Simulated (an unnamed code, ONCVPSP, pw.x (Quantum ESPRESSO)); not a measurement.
## pw.x on sc Au: one setting changed

Potential: optimised norm-conserving Vanderbilt (ONCV), ONCVPSP 4.0.1.1 (patched build), LDA (Perdew-Wang 92); core [Kr] 4d10 4f14, reference 5s2 5p6 5d10 6s1; waves: 5s+6s: rc 1.50 bohr, ncon 4, nbas 7, qcut 8.9 1/bohr, 2 projectors; 5p: rc 1.65 bohr, ncon 4, nbas 7, qcut 7.9 1/bohr, 2 projectors, debl 2.8 Ha; 5d: rc 2.05 bohr, ncon 3, nbas 7, qcut 5.9 1/bohr, 3 projectors, debl 2.3 Ha; local part: polynomial inside 1.45 bohr (lpopt 5, dvloc0 0 Ha); core correction: none.

The reference run (k-mesh 12³, cutoffs 80/320 Ry, Fermi–Dirac 0.01 Ry, mixing_beta 0.4, conv_thr 1e-9, no spin) gives -1.14 GPa at 18.981 Å³/atom, where all-electron LAPW gives -0.06 GPa. This run, with its own iteration cap, changes k-mesh points per axis to 8.

```
&control
  calculation='scf', prefix='x', pseudo_dir='./', outdir='./tmp', tstress=.true., disk_io='none'
/
&system
  ibrav=0, nat=1, ntyp=1, ecutwfc=80, ecutrho=320, nbnd=18,
  occupations='smearing', smearing='fd', degauss=0.01
/
&electrons
  conv_thr=1e-09, mixing_beta=0.4, electron_maxstep=60
/
ATOMIC_SPECIES
Au 1.0 Au.UPF
CELL_PARAMETERS angstrom
  2.66751188 0.00000000 0.00000000
  0.00000000 2.66751188 0.00000000
  0.00000000 0.00000000 2.66751188
ATOMIC_POSITIONS crystal
Au 0.0000 0.0000 0.0000
K_POINTS automatic
8 8 8 0 0 0
```

```bash
pw.x < Au.scf.in > Au.scf.out
```

Question: How does the run end?

Answer: It converges in 8 iterations; the free energy moves by -4.0 meV/atom and the pressure by +0.03 GPa.

```
Message from routine setup:
     using ibrav=0 with symmetry is DISCOURAGED, use correct ibrav instead
     lattice parameter (alat)  =       5.0409  a.u.
     unit-cell volume          =     128.0901 (a.u.)^3
     number of electrons       =        19.00
     number of Kohn-Sham states=           18
     kinetic-energy cutoff     =      80.0000  Ry
     charge density cutoff     =     320.0000  Ry
     scf convergence threshold =      1.0E-09
     Exchange-correlation= SLA  PW   NOGX NOGC
     number of k points=    35  Fermi-Dirac smearing, width (Ry)=  0.0100
     iteration #  1     ecut=    80.00 Ry     beta= 0.40
     total energy              =    -272.26245492 Ry
     estimated scf accuracy    <       0.08052293 Ry
     iteration #  2     ecut=    80.00 Ry     beta= 0.40
     total energy              =    -272.27742281 Ry
     estimated scf accuracy    <       0.00137476 Ry
     iteration #  3     ecut=    80.00 Ry     beta= 0.40
     total energy              =    -272.27732340 Ry
     estimated scf accuracy    <       0.00046251 Ry
     iteration #  4     ecut=    80.00 Ry     beta= 0.40
     total energy              =    -272.27736134 Ry
     estimated scf accuracy    <       0.00001196 Ry
     iteration #  5     ecut=    80.00 Ry     beta= 0.40
     total energy              =    -272.27736380 Ry
     estimated scf accuracy    <       0.00000197 Ry
     iteration #  6     ecut=    80.00 Ry     beta= 0.40
     total energy              =    -272.27736390 Ry
     estimated scf accuracy    <       0.00000002 Ry
     iteration #  7     ecut=    80.00 Ry     beta= 0.40
     total energy              =    -272.27736390 Ry
     estimated scf accuracy    <          1.1E-09 Ry
     iteration #  8     ecut=    80.00 Ry     beta= 0.40
     the Fermi energy is    17.3452 ev
!    total energy              =    -272.27736390 Ry
     estimated scf accuracy    <          1.4E-10 Ry
     smearing contrib. (-TS)   =      -0.00189563 Ry
     The total energy is F=E-TS. E is the sum of the following terms:
     one-electron contribution =    -101.85809897 Ry
     hartree contribution      =      57.74050586 Ry
     xc contribution           =     -24.96576297 Ry
     ewald contribution        =    -203.19211219 Ry
     convergence has been achieved in   8 iterations
          total   stress  (Ry/bohr**3)                   (kbar)     P=      -11.10
     Message from routine punch:
     Nothing written, as per user request (disk_io='none')
```

The run took about 19 s on one core of a shared host (Neoverse-N1, 64 threads, 124 GiB, load 59).

Quantum ESPRESSO was version 7.5.
